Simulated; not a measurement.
**What a trial cell of ScTaO₂ relaxes into**

Theory: DFT PBE, scalar-relativistic, plane waves, PAW. Cutoff 420 eV, Gaussian smearing, Γ-centred meshes. Cell and atoms relax first on a coarse mesh and then on a finer one. In between, the cell is made exact in the group found at 0.06 Å. In metals the finer mesh still leaves noise of several meV/atom or more. The steps can't lower the symmetry of their start. No spin polarisation in the relaxation; trial moments died out in a coarse test.

A trial structure of ScTaO₂ was built thus: random cell by space group and Wyckoff sites (P-3m1, No. 164). The dimensions are guesses.

Space group P-3m1 (No. 164). a = 3.705 Å, b = 3.705 Å, c = 5.174 Å, α = 90.00°, β = 90.00°, γ = 120.00°
```tsv
atom	site	symmetry	x	y	z
Sc	1a	-3m.	0.0000	0.0000	0.0000
Ta	1b	-3m.	0.0000	0.0000	0.5000
O	2d	3m.	0.3333	0.6667	0.5307
```

Formation energies are uncorrected and refer to the elements' standard structures at the same level (O₂ as a molecule).

Task: Describe the relaxed structure.

Result: The symmetry stays P-3m1 (No. 164). The volume per atom shrinks by 27.9 %, from 15.4 to 11.1 Å³. The shortest distance goes from 2.14 Å (Ta–O) to 2.25 Å (Sc–O). The ratio c/a of the conventional cell changes by a factor of 1.52. The energy falls by about 1.3 eV/atom (the start's value is from the coarse mesh). The end is written in a standard setting, so origin, axes and order of atoms can differ from the start's. Conventional cell: a = 2.887 Å, c = 6.141 Å. Around Sc lie 6 O at 2.25 Å, 6 Sc at 2.89 Å and 2 Ta at 3.07 Å; Ta is surrounded by 6 O at 2.29 Å, 6 Ta at 2.89 Å and 2 Sc at 3.07 Å; around O lie 3 Sc at 2.25 Å and 3 Ta at 2.29 Å.

```cif
data_structure
_symmetry_space_group_name_H-M 'P 1'
_symmetry_Int_Tables_number 1
_cell_length_a 2.8867
_cell_length_b 2.8867
_cell_length_c 6.1414
_cell_angle_alpha 90.000
_cell_angle_beta 90.000
_cell_angle_gamma 120.000
_cell_volume 44.32
loop_
_atom_site_label
_atom_site_type_symbol
_atom_site_fract_x
_atom_site_fract_y
_atom_site_fract_z
_atom_site_occupancy
Sc1 Sc 0.00000 0.00000 0.00000 1
Ta1 Ta 0.00000 0.00000 0.50000 1
O1 O 0.33333 0.66667 0.75469 1
O2 O 0.66667 0.33333 0.24531 1
```

Task: Give its energy and gap.

Result: The energy over the elements is −2.01 eV/atom and the gap on the 18×18×8 mesh of the 4-atom cell is 0 eV (a metal).

The last run used Gaussian smearing of 0.10 eV. These runs have no spin–orbit coupling, which can matter for Ta. A structure relaxed within its symmetry needn't be a true minimum. Another cell of ScTaO2 relaxed alike, in Pmmm, lies 124 meV/atom lower, so this cell isn't the stable form at this level.

Wall time of the runs with 4 atoms in the input, where recorded: PBE single point (3 runs), 1.8 to 7.5 s each; PBE cell relaxation (3 runs), 34 s to 2.8 min each. They ran on one thread of Arm Neoverse V2. Launch command: `dft run input.yaml --threads 1 --pin off --max-ram 2560MiB --backend cpu --events-out ev --progress --plain --runs-dir out`. Each time covers all that its run computed. The hosts were shared with other jobs. The program was a development build.
